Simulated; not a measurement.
I, I2 molecule: geometry optimisation

Computed with DFT, BLYP, plane waves (420 eV) with PAW, scalar-relativistic. The PAW files were generated under PBE, with cores re-solved for the functional.

k-point mesh 1×1×1, Fermi-Dirac smearing 0.01 eV, no spin polarisation. The box is fixed.

Starting structure:

```xyz
2
Lattice="12.0000 0.0000 0.0000 0.0000 12.3000 0.0000 0.0000 0.0000 12.6000" Properties=species:S:1:pos:R:3 pbc="T T T"
I     6.0000    6.1500    4.9600
I     6.0000    6.1500    7.6400
```

Q: What is the relaxed bond length?

A: 2.729 Å (start 2.680 Å).

The BLYP relaxation behind this (2 atoms in its input) needed 7.6 s (wall time) on 2 threads (processor not recorded). The program was a development build.
